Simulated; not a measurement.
## Trial structures of BaBi2O4

BaBi2O4 was placed in 6 structures, borrowed from other compounds or built from prototypes, and relaxed with PBEsol and then r2SCAN+rVV10 in a PAW code, symmetry kept. Energies are static, from a final single point; gaps are the least over its mesh and special points. Simulated, non-magnetic, generated structures, which need not be known phases.

```
                  start  ends in  volume (Å³/atom)  energy, r2SCAN+rVV10 (meV/atom)  gap, r2SCAN+rVV10 (eV)    shaken (PBEsol)
  CaY2Te4 type (No. 10)     P2/m             19.57                              158                    0.77      falls 111 meV
  TiCr2S4 type (No. 12)     C2/m             17.60                                0                    1.98  returns (7 atoms)
 SrAl2Te4 type (No. 97)     I422             19.42                              427                    1.55      falls 412 meV
CdIn2Se4 type (No. 111)    P-42m             24.44                              314                    0.31      falls 114 meV
  MnGa2S4 type (No. 82)      I-4             22.81                              277                    1.91      falls 195 meV
  CdGa2S4 type (No. 82)      I-4             22.83                              277                    1.91      falls 195 meV
```
Energies count from the lowest cell; the last column tells what a randomly displaced small cell does when relaxed without symmetry, which tests only the distortions that fit it.

Of the symmetric cells the lowest is the one started from TiCr2S4 type (No. 12), which ends in C2/m (No. 12), 158 meV an atom below the next (CaY2Te4 type (No. 10)). With PBEsol alone and the shaken cells counted, the lowest of the cells computed is the shaken one from SrAl2Te4 type (No. 97) (P-1), about 42 meV an atom below the lowest symmetric cell, that from TiCr2S4 type (No. 12). Other structures, not tried here, could lie lower.

The start from CdGa2S4 type (No. 82) relaxes into the same structure as MnGa2S4 type (No. 82). The cells shaken are PBEsol's, whose volumes can differ from those tabled by ten per cent. The falls are PBEsol's, in meV an atom on the shaken cell's own mesh; a cell that falls isn't a minimum, and its place in the table may change once it distorts.

The cells in order of energy (the first three):
- TiCr2S4 type (No. 12): C2/m, 17.60 Å³ an atom. Ba is surrounded by 8 O at 2.79–2.91 Å; Bi is surrounded by 3 O at 2.08–2.20 Å; O is surrounded by 1 Bi at 2.08 Å and 2 Ba at 2.79 Å; O is surrounded by 2 Bi at 2.20 Å and 2 Ba at 2.79–2.91 Å.
- CaY2Te4 type (No. 10): P2/m, 19.57 Å³ an atom. Ba is surrounded by 6 O at 2.69–2.76 Å; Bi is surrounded by 6 O at 2.39–2.48 Å; Bi is surrounded by 6 O at 2.38–2.39 Å; O is surrounded by 3 Bi at 2.38–2.48 Å and 2 Ba at 2.76 Å; O is surrounded by 3 Bi at 2.39 Å and 1 Ba at 2.69 Å.
- MnGa2S4 type (No. 82): I-4, 22.81 Å³ an atom. Ba is surrounded by 4 O at 2.64 Å; Bi is surrounded by 4 O at 2.24 Å; Bi is surrounded by 4 O at 2.22 Å; O is surrounded by 2 Bi at 2.22–2.24 Å and 1 Ba at 2.64 Å.

The lowest symmetric cell:
```
Ba Bi O
1.0
     6.92665   -1.83929    1.10534
     6.92665    1.83929    1.10534
    -2.11722    0.00000    4.49807
Ba Bi O
1 2 4
Direct
  0.00000 0.00000 0.00000
  0.30919 0.30919 0.31156
  0.69081 0.69081 0.68844
  0.34533 0.34533 0.93254
  0.65467 0.65467 0.06746
  0.10338 0.10338 0.56777
  0.89662 0.89662 0.43223
```

Spin-orbit coupling is left out; in compounds of Pb, Bi, Tl or Hg it can lower a gap by up to about 1 eV, split its edges or invert the bands.

Wall-clock times with 7 atoms in the input: r2SCAN+rVV10 single point (6 runs), 12 to 34 s each; r2SCAN+rVV10 relaxation (6 runs), 49 s to 5 min each; PBEsol relaxation (12 runs), 39 s to 10 min each. They ran on 4 threads of Arm Neoverse V1 or Arm Neoverse V2. Launch command: `dft run input.yaml --threads 4 --pin off --max-ram 4608MiB --backend cpu --events-out ev --progress --plain --runs-dir out`. The times give a sense of scale, and aren't a controlled comparison. The hosts were shared, so the times are rough. The program was a development build.
